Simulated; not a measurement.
An input:

```yaml
crystal:
  lattice:
    - [4.2110313054, 0.0, 0.0]
    - [-2.1055156527, 3.6468600866, 0.0]
    - [0.0, 0.0, 2.5282732601]
  atoms:
    - { symbol: Cu, position: [1.0, 1.0, 0.0] }
    - { symbol: Cu, position: [0.3333333333, 0.6666666667, 0.5] }
    - { symbol: Cu, position: [0.6666666667, 0.3333333333, 0.5] }
hamiltonian:
  xc: blyp
  pseudopotentials:
    kind: paw
    paw:
      Cu: "pseudopotentials/Cu.paw"
basis:
  ecutwfc: 420
  fft_grid_basis: typed
kpoints:
  mp_grid: { grid: [11, 11, 16], shift: [0, 0, 0] }
magnetization:
  spin_polarized: false
scf:
  occupations: { method: fermi_dirac, width: 0.1 }
```

Terminal output

```
Engine: dft, aarch64-unknown-linux-gnu
Pseudopotentials: kind: paw
Pseudopotential: Cu, paw, valence charge 19, recommended cutoff 420 eV (normal) 
Functional definition: BLYP
  parameter beta = 0.0042
  parameter a = 0.04918
  parameter b = 0.132
  parameter c = 0.2533
  parameter d = 0.349
  exchange = b88_x(beta = beta)
  correlation = lyp_c(a = a, b = b, c = c, d = d)
Crystal: 3 atoms, lattice volume = 38.827 Å³
Basis set: ecut = 420 eV, 747 PW (Γ), exchange–correlation on 60×60×36 points (8 copies of the dense FFT grid, shifted against one another)
Bands: 33, of which v1, the nominal top of the filled ones, is band 29 counted from 1 (28 counted from 0)
Symmetry: 24 space group operations
Space group: P6/mmm (ITA 191), of the structure as read, at distance tolerance 3.4e-5 Å
k-points: 144 of 1936
Non-local potential: Cu, projectors of the file, l = 0: 3, l = 1: 2, l = 2: 3, l = 3: 1
PAW form: soft (Blöchl's): semilocal exchange-correlation on the pseudo side does not see the compensation charge
PAW frozen core: Cu, regenerated for the run's functional, and the local potential with it (the file was generated under x = pbe(κ = 0.804, μ = 0.2195149727645171), c = pbe(β = 0.06672455060314922))
PAW one-centre angular grid: Cu, 590 points (default); XC on 64 Gauss nodes
Initial density: superposition of atomic densities (neutral atoms: chi_scale 0, normalization atom), corrected by the library's trained network
Initial wavefunctions: pseudopotential atomic-orbital guess
Functional: x = b88, c = lyp
SCF iter   1: F=—  HF=-19902.389009 eV  |F-HF|=—  |Δ(HF+E_count)|=         —  Δρ=1.81e-2  dr2=9.37e-2  ethr=1.77e-3  ⟨swp⟩=4.8  Hψ=15238  notcnv=0
SCF iter   2: F=—  HF=-19902.379020 eV  |F-HF|=—  |Δ(HF+E_count)|=   9.99e-3  Δρ=8.95e-3  dr2=2.71e-2  ethr=1.64e-4  ⟨swp⟩=1.5  Hψ=6011  notcnv=0
SCF iter   3: F=—  HF=-19902.375597 eV  |F-HF|=—  |Δ(HF+E_count)|=   3.42e-3  Δρ=3.42e-3  dr2=3.01e-3  ethr=4.75e-5  ⟨swp⟩=1.0  Hψ=4740  notcnv=0
SCF iter   4: F=—  HF=-19902.374899 eV  |F-HF|=—  |Δ(HF+E_count)|=   6.98e-4  Δρ=3.40e-4  dr2=1.58e-5  ethr=5.29e-6  ⟨swp⟩=2.0  Hψ=6902  notcnv=0
SCF iter   5: F=—  HF=-19902.374997 eV  |F-HF|=—  |Δ(HF+E_count)|=   9.82e-5  Δρ=3.73e-4  dr2=2.84e-5  ethr=2.77e-8  ⟨swp⟩=2.0  Hψ=8895  notcnv=0
SCF iter   6: F=—  HF=-19902.374989 eV  |F-HF|=—  |Δ(HF+E_count)|=   7.70e-6  Δρ=3.58e-5  dr2=2.72e-7  ethr=2.77e-8  ⟨swp⟩=2.0  Hψ=7598  notcnv=0
SCF iter   7: F=-19902.374990 eV  HF=-19902.374990 eV  |F-HF|=1.66e-8  |Δ(HF+E_count)|=   3.08e-7  Δρ=7.17e-6  dr2=1.07e-8  ethr=1.75e-10  ⟨swp⟩=3.0  Hψ=11843  notcnv=0
SCF 1 converged in 7 iterations: F = -19902.374990 eV  dr2 = 1.07e-8
SCF converged after 7 iterations
Free energy (F): -19902.374990 eV
Harris-Foulkes:  -19902.374990 eV  (|F-HF|=1.66e-8)
Internal energy: -19902.344408 eV  (E = F + TS)
E sigma→0 (E₀):  -19902.359699 eV
Entropy (-TS):   -0.030581 eV (-10.194 meV/atom)
Fermi energy:    15.372234 eV
--- Per-component energies (eV) ---
  E_band       = -1146.459478
  E_kinetic    = 900.177059
  E_local      = -12681.214586  (includes V_loc(G=0)·N_el)
  E_nonlocal   = 1159.139076
  E_hartree    = 5588.221551
  E_xc         = -263.273213
  E_vxc        = -338.586063  (∫ρ·V_xc dr)
  E_paw        = -5028.002449  (= ΣΔE_a)
  E_vpaw       = -1362.404184  (= ΣTr[D̂ρ^β])
  E_aug_tail   = 0.000855  (compensation charges beyond the density's cutoff)
  E_ewald      = -9577.394111
  E_core_change = 0.001408  (= ΣΔE_core)
  E_smearing   = -0.030581  (= −TS)
  E_closure    = -0.000000  (closes the sum)
  Σ components = -19902.374990   (vs F -19902.374990, Δ=0.00e0)
```

The run behind this (3 atoms in its input) needed 4.2 s on 2 threads of Arm Neoverse V1. The host was shared, and the program was a development build.
